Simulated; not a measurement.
PtS: pressure against volume scale

Results calculated with an electronic-structure code, not measured. Periodic Kohn-Sham DFT of a crystal at fixed atoms, scaled to volume_scale times the given cell; pressure positive in compression, energy less spherical unpolarised free atoms, largest_vzz the field gradient of largest size among the nuclei.

The cell before it is scaled or strained (space group F-43m, No. 216):
```
PtS
1.0
      0.0000     2.7074     2.7074
      2.7074     0.0000     2.7074
      2.7074     2.7074     0.0000
Pt S
1 1
Direct
  0.00000 0.00000 0.00000
  0.25000 0.25000 0.25000
```

Settings of every row: method frozen-core PAW; functional PBE; relativity scalar; k mesh 12x12x12; filling fermi-dirac; smearing width 0.03 eV; wave cutoff 420 eV; paw set soft_2.

Atom start moment: 0 on all atoms.

Limits: no spin-orbit coupling on heavy atoms; the cell comes from a prototype or a list of computed structures and needn't be the stable phase.

| row | volume scale | V (Å³/atom) | pressure (GPa) |
| --- | --- | --- | --- |
| 1 | 0.9405 | 18.664 | 8.306 |
| 2 | 0.97 | 19.25 | 3.826 |
| 3 | 1 | 19.846 | 0.022 |
| 4 | 1.03 | 20.441 | -3.144 |
| 5 | 1.06 | 21.036 | ? |

Question: what pressure should row 5 give?

Worked fit of pressure. Take u = (V_r/V)^(2/3) − 1 with V_r = 19.548 Å³ an atom, which is twice the finite (Eulerian) strain; such expansions in the strain, on which the Birch-Murnaghan equation of state is built, carry the rest volume and the bulk modulus. The shown rows have u = 0.03133, 0.01029, -0.01004, -0.02934. Least squares give pressure = 1.838 + 187.467 × u + 604.17 × u² GPa; a straight line predicts inner rows, each left out in turn, worse (root mean square 0.35 against 0.011 GPa). The rows lie off it by 0.002, -0.005, 0.005, -0.002 (root mean square 0.0038 GPa). The pressure vanishes at u = -0.0101, or V = 19.85 Å³ an atom, and there the bulk modulus at fixed shape and fractions is B = −V dP/dV = (2/3)(1 + u) dP/du = 116 GPa. The withheld row has u = -0.04773, so the fit gives 1.838 + 187.467 × (-0.04773) + 604.17 × (-0.04773)² = -5.733 GPa.

The calculation gave -5.768 GPa. The fit lies 0.035 GPa (0.25 % of the column's range) above it; its largest miss of a shown row is 0.005 GPa. This row lies beyond the range of the fit.

Time and hardware: 5 timed runs behind this (inputs of 2 atoms) took 4.2 to 23 s of wall time each (median 5.2 s), on one thread (processor not recorded). The program was a development build.
